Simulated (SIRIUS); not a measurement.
# Mo2C (R-3m) in SIRIUS: reference runs

Aim: a first look at Mo2C with PBE, on the cell as given.

Program: SIRIUS 7.10.0. These are calculated values, not measurements. Logs are shortened: lines on timing, memory, paths and dates and some standing lists are left out, and cuts for length are marked. The log counts tension as positive stress, the text compression.

### Step 1. Starting point

It takes space group R-3m (No. 166, trigonal). The conventional cell has a = 2.991 Å, b = 2.991 Å, c = 14.493 Å, α = 90.00°, β = 90.00°, γ = 120.00°. Around Mo (site symmetry 3m) lie 3 C at 2.12 Å. C (site symmetry -3m) has 6 Mo at 2.12 Å as nearest neighbours.

The cell was built by a generator and needn't be a form met in nature.

### Step 2. Single point, PBE

sirius.json

```json
{
  "control": {
    "processing_unit": "cpu",
    "verbosity": 2,
    "num_bands_to_print": 25,
    "print_forces": true,
    "print_stress": true
  },
  "parameters": {
    "electronic_structure_method": "pseudopotential",
    "xc_functionals": ["XC_GGA_X_PBE", "XC_GGA_C_PBE"],
    "gk_cutoff": 9.1,
    "pw_cutoff": 18.2,
    "ngridk": [10, 10, 10],
    "shiftk": [0, 0, 0],
    "smearing": "fermi_dirac",
    "smearing_width": 0.0018374661,
    "num_bands": 25,
    "num_mag_dims": 0,
    "num_dft_iter": 100,
    "energy_tol": 1e-08,
    "density_tol": 1e-06
  },
  "iterative_solver": {
    "type": "davidson",
    "min_tolerance": 1e-09,
    "tolerance_scale": [0.1, 0.25]
  },
  "mixer": {
    "type": "anderson",
    "beta": 0.7,
    "max_history": 8
  },
  "settings": {
    "tol_ne": 1e-10,
    "pseudo_grid_cutoff": 6.5
  },
  "unit_cell": {
    "lattice_vectors": [
      [0.291481602901, 0.16828623749, 0.941657165555],
      [-0.291481602901, 0.16828623749, 0.941657165555],
      [0.0, -0.336572474981, 0.941657165555]
    ],
    "lattice_vectors_scale": 9.6948744668,
    "atom_coordinate_units": "lattice",
    "atom_types": ["Mo", "C"],
    "atom_files": {
      "Mo": "Mo.json",
      "C": "C.json"
    },
    "atoms": {
      "Mo": [
        [0.75138, 0.75138, 0.75138],
        [0.24862, 0.24862, 0.24862]
      ],
      "C": [
        [0.0, 0.0, 0.0]
      ]
    }
  }
}
```

Potentials or basis: PseudoDojo 0.4.1 PBE standard (scalar relativistic).

Launch:

```bash
$ upf_to_json Mo.upf
$ upf_to_json C.upf
$ OMP_NUM_THREADS=1 sirius.scf --input=sirius.json --output=out.json --task=0
```

Log:

```text
[info] SIRIUS version : 7.10.0
[info] number of MPI ranks           : 1
[info] MPI grid                      : 1 1
[info] maximum number of OMP threads : 1
[fft] FFT context for density and potential
[fft] =====================================
[fft]   comm size                             : 1
[fft]   plane wave cutoff                     : 18.2
[fft]   grid size                             : 60 60 60   total : 216000
[fft]   grid limits                           : -29 30   -29 30   -29 30
[fft]   number of G-vectors within the cutoff : 12864
[fft]   local number of G-vectors             : 12864
[fft]   number of G-shells                    : 6732
[fft] FFT context for coarse grid
[fft] =====================================
[fft]   comm size                             : 1
[fft]   plane wave cutoff                     : 18.2
[fft]   grid size                             : 60 60 60   total : 216000
[fft]   grid limits                           : -29 30   -29 30   -29 30
[fft]   number of G-vectors within the cutoff : 12864
[fft]   local number of G-vectors             : 12864
[fft]   number of G-shells                    : 6732
[unit cell] lattice vectors
[unit cell]   a1 :       2.8258775495      1.6315139470      9.1292480108
[unit cell]   a2 :      -2.8258775495      1.6315139470      9.1292480108
[unit cell]   a3 :       0.0000000000     -3.2630278939      9.1292480108
[unit cell] reciprocal lattice vectors
[unit cell]   b1 :       1.1117228537      0.6418563281      0.2294159497
[unit cell]   b2 :      -1.1117228537      0.6418563281      0.2294159497
[unit cell]   b3 :       0.0000000000     -1.2837126561      0.2294159497
[unit cell] unit cell volume :       252.54012190 [a.u.^3]
[unit cell] 1/sqrt(omega)    :         0.06292668
[unit cell] MT volume        :         0.00000000 ( 0.00%)
[unit cell] IT volume        :       252.54012190 (100.00%)
[unit cell] number of atom types : 2
[unit cell] type id : 0 symbol : Mo mt_radius :  16.390000 num_atoms : 2
[unit cell] type id : 1 symbol :  C mt_radius :  12.470000 num_atoms : 1
[unit cell] total number of atoms : 3
[unit cell] number of symmetry classes : 2
[unit cell] number of PAW atoms : 0
[unit cell] atom id  type id  class id             position                      vector_field
[unit cell] ------------------------------------------------------------------------------------------
[unit cell]      0        0        0      0.75138   0.75138   0.75138      0.00000   0.00000   0.00000
[unit cell]      1        0        0      0.24862   0.24862   0.24862      0.00000   0.00000   0.00000
[unit cell]      2        1        1      0.00000   0.00000   0.00000      0.00000   0.00000   0.00000
[unit cell] atom id         position (Cartesian, a.u.)
[unit cell] ---------------------------------------------
[unit cell]      0       0.000000   -0.000000   20.578603
[unit cell]      1      -0.000000   -0.000000    6.809141
[unit cell]      2       0.000000    0.000000    0.000000
[unit cell] class id : 0 atom id : 0 1
[unit cell] class id : 1 atom id : 2
[unit cell] minimum bond length:     4.003779
[unit cell] total number of pseudo wave-functions: 24
[sym] space group number   : 12
[sym] international symbol : C2/m
[sym] Hall symbol          : -C 2y
[sym] space group transformation matrix :
[... 298 lines left out ...]
[diagonalize] ik:    2   -1.522357   -1.518417   -0.582802   -0.568195   -0.565168   -0.561771   -0.558533   -0.555740    0.275881    0.503250    0.521837    0.570022    0.634039    0.643329    0.687154    0.695616    0.702936    0.754056    0.793409    0.805184    0.882800    0.932725    0.953522    1.106564    1.150246
[diagonalize] ik:    3   -1.520906   -1.518037   -0.578175   -0.575044   -0.572868   -0.563065   -0.560689   -0.558284    0.290072    0.501991    0.526326    0.572839    0.610630    0.629824    0.678538    0.716111    0.725227    0.778130    0.792788    0.804907    0.928644    0.944932    0.969189    1.111175    1.161883
[diagonalize] ik:    4   -1.519483   -1.517972   -0.580578   -0.579333   -0.572258   -0.563910   -0.562611   -0.562011    0.299240    0.493289    0.527856    0.572584    0.596071    0.632951    0.683892    0.728017    0.748489    0.803933    0.808907    0.819506    0.900659    0.973105    0.994415    1.082322    1.145882
[diagonalize] ...
[diagonalize] ik:  277   -1.519104   -1.518993   -0.581415   -0.579180   -0.565436   -0.565205   -0.562515   -0.561476    0.295885    0.511608    0.524570    0.541324    0.615198    0.629502    0.673167    0.712664    0.755196    0.795439    0.821978    0.827722    0.907703    0.907818    1.016955    1.072581    1.198287
[diagonalize] ik:  278   -1.521624   -1.520650   -0.574659   -0.568027   -0.561287   -0.559427   -0.558273   -0.558085    0.273646    0.474693    0.561781    0.572014    0.625182    0.645367    0.667058    0.693206    0.720334    0.733785    0.759232    0.785290    0.863962    0.954077    0.955488    0.985042    1.242923
[diagonalize] ik:  279   -1.521408   -1.520868   -0.573307   -0.569572   -0.560357   -0.560048   -0.559034   -0.557457    0.274060    0.474126    0.560220    0.573402    0.624428    0.648672    0.666042    0.693050    0.719001    0.733042    0.771200    0.771926    0.864348    0.949060    0.961281    0.984030    1.249724
[diagonalize] ik:  280   -1.520719   -1.520533   -0.574181   -0.571443   -0.562696   -0.562277   -0.559319   -0.558720    0.280120    0.493033    0.545476    0.565884    0.626855    0.639945    0.642593    0.709260    0.717065    0.731859    0.788391    0.796261    0.898270    0.939663    0.960745    1.014806    1.272928
[diagonalize] ik:  281   -1.521528   -1.521312   -0.571915   -0.570057   -0.558548   -0.558548   -0.557887   -0.557887    0.270723    0.463480    0.572103    0.572105    0.623559    0.660755    0.683445    0.683448    0.736652    0.736653    0.748887    0.748888    0.839418    0.960803    0.960804    0.961184    1.237505
[find] Charges and magnetic moments
[find] --------------------------------------------------------------------------------
[find] total charge          : 32.000000
[find] Energy
[find] --------------------------------------------------------------------------------
[find] valence_eval_sum               :      -3.87086374
[find] <rho|V^{XC}>                   :     -23.75220650
[find] <rho|E^{XC}>                   :     -22.76911917
[find] <mag|B^{XC}>                   :       0.00000000
[find] <rho|V^{H}>                    :      39.34875339
[find] one-electron contribution      :     -19.46741063 (Ha),     -38.93482127 (Ry)
[find] hartree contribution           :      19.67437670
[find] xc contribution                :     -22.76911917
[find] ewald contribution             :    -124.02662422
[find] PAW contribution               :       0.00000000
[find] smearing (-TS)                 :      -0.00047861
[find] SCF correction                 :       0.00001217
[find] Total energy                   :    -146.58876515 (Ha),    -293.17753031 (Ry)
[find] Free energy (E-TS)             :    -146.58924376 (Ha),    -293.17848753 (Ry)
[find] band gap (eV)                  :       0.00000000
[find] Efermi                         :       0.72808456
[find] iteration : 11, RMS : 1.740268655525e-07, energy difference : 8.190824019039e-09
[find] Hartree energy of density residual : 7.649209552815e-13
[find] bands are converged : false
[find] iterative solver converged : true
[find] converged after 12 SCF iterations!
[find] Charges and magnetic moments
[find] --------------------------------------------------------------------------------
[find] total charge          : 32.000000
[find] Energy
[find] --------------------------------------------------------------------------------
[find] valence_eval_sum               :      -3.87086374
[find] <rho|V^{XC}>                   :     -23.75220650
[find] <rho|E^{XC}>                   :     -22.76911917
[find] <mag|B^{XC}>                   :       0.00000000
[find] <rho|V^{H}>                    :      39.34875339
[find] one-electron contribution      :     -19.46741063 (Ha),     -38.93482127 (Ry)
[find] hartree contribution           :      19.67437670
[find] xc contribution                :     -22.76911917
[find] ewald contribution             :    -124.02662422
[find] PAW contribution               :       0.00000000
[find] smearing (-TS)                 :      -0.00047861
[find] SCF correction                 :       0.00001217
[find] Total energy                   :    -146.58876515 (Ha),    -293.17753031 (Ry)
[find] Free energy (E-TS)             :    -146.58924376 (Ha),    -293.17848753 (Ry)
[find] band gap (eV)                  :       0.00000000
[find] Efermi                         :       0.72808456
[ground_state] === stress tensor components [kbar] ===
[ground_state] === stress_kin ===
[ground_state] -37638.364458   -0.000000   -0.000000
[ground_state]    -0.000000-37638.380894   -0.001464
[ground_state]    -0.000000   -0.001464-37817.335677
[ground_state] === stress_har ===
[ground_state] -8011.705838   -0.000000   -0.000000
[ground_state]    -0.000000-8011.779499    0.000881
[ground_state]    -0.000000    0.000881-6897.231835
[ground_state] === stress_ewald ===
[ground_state] 47712.010302    0.000000    0.000000
[ground_state]     0.00000047711.845236    0.021695
[ground_state]     0.000000    0.02169549067.592376
[ground_state] === stress_vloc ===
[ground_state] 17174.781660    0.000000    0.000000
[ground_state]     0.00000017175.019542   -0.019814
[ground_state]     0.000000   -0.01981414881.531948
[ground_state] === stress_xc ===
[ground_state]  1363.572071    0.000000    0.000000
[ground_state]     0.000000 1363.571684    0.000114
[ground_state]     0.000000    0.000114 1360.186195
[ground_state] === stress_core ===
[ground_state]  6455.828538    0.000000    0.000000
[ground_state]     0.000000 6455.828539   -0.000061
[ground_state]     0.000000   -0.000061 6455.679095
[ground_state] === stress_nonloc ===
[ground_state] -27059.759568   -0.000000   -0.000000
[ground_state]    -0.000000-27059.756329   -0.000149
[ground_state]    -0.000000   -0.000149-27053.912314
[ground_state] === stress_us_nl ===
[ground_state] -27059.759568   -0.000000   -0.000000
[ground_state]    -0.000000-27059.756329   -0.000149
[ground_state]    -0.000000   -0.000149-27053.912314
[ground_state] === stress_total ===
[ground_state]    -3.637292   -0.000000   -0.000000
[ground_state]    -0.000000   -3.651720    0.001202
[ground_state]    -0.000000    0.001202   -3.490212
[ground_state] ==== total Forces in Ha/bohr =====
[ground_state] atom:    0, force:      -0.0000000     -0.0000003      0.0001488
[ground_state] atom:    1, force:       0.0000000      0.0000003     -0.0001488
[ground_state] atom:    2, force:       0.0000000      0.0000000      0.0000000
[ground_state] ==== ultrasoft contribution from Qij =====
[ground_state] atom:    0, force:       0.0000000      0.0000000      0.0000000
[ground_state] atom:    1, force:       0.0000000      0.0000000      0.0000000
[ground_state] atom:    2, force:       0.0000000      0.0000000      0.0000000
[ground_state] ==== non-local contribution from Beta-projector =====
[ground_state] atom:    0, force:      -0.0000000      0.0000005      0.0747627
[ground_state] atom:    1, force:       0.0000000     -0.0000005     -0.0747627
[ground_state] atom:    2, force:       0.0000000      0.0000000      0.0000000
[ground_state] ==== contribution from local potential =====
[ground_state] atom:    0, force:       0.0000000      0.0000136     -4.0280271
[ground_state] atom:    1, force:      -0.0000000     -0.0000136      4.0280271
[ground_state] atom:    2, force:       0.0000000      0.0000000      0.0000000
[ground_state] ==== contribution from core density =====
[ground_state] atom:    0, force:      -0.0000000     -0.0000000     -0.0029502
[ground_state] atom:    1, force:       0.0000000      0.0000000      0.0029502
[ground_state] atom:    2, force:       0.0000000      0.0000000      0.0000000
[ground_state] ==== Ewald forces from ions =====
[ground_state] atom:    0, force:       0.0000000     -0.0000145      3.9563616
[ground_state] atom:    1, force:      -0.0000000      0.0000145     -3.9563616
[ground_state] atom:    2, force:       0.0000000      0.0000000      0.0000000
[~DFT_ground_state] local op. applied: 206835
[~DFT_ground_state] evp. work count: 33649.2
[~DFT_ground_state] number of iterative solver steps: 12476
```

Run time: 16 min. Hardware: 1 thread of Arm Neoverse V2, shared host; peak memory 1.9 GiB.

Results:

```
Free energy            : -3988.8965 eV
Pressure               : 0.4 GPa
Largest force          : 0.008 eV/Å
Band gap on the k mesh : none (metal or under the smearing width)
```

Forces in eV/Å, atoms in the order of the input:
```
Mo   0.000  0.000  0.008
Mo   0.000  0.000 -0.008
C    0.000  0.000  0.000
```
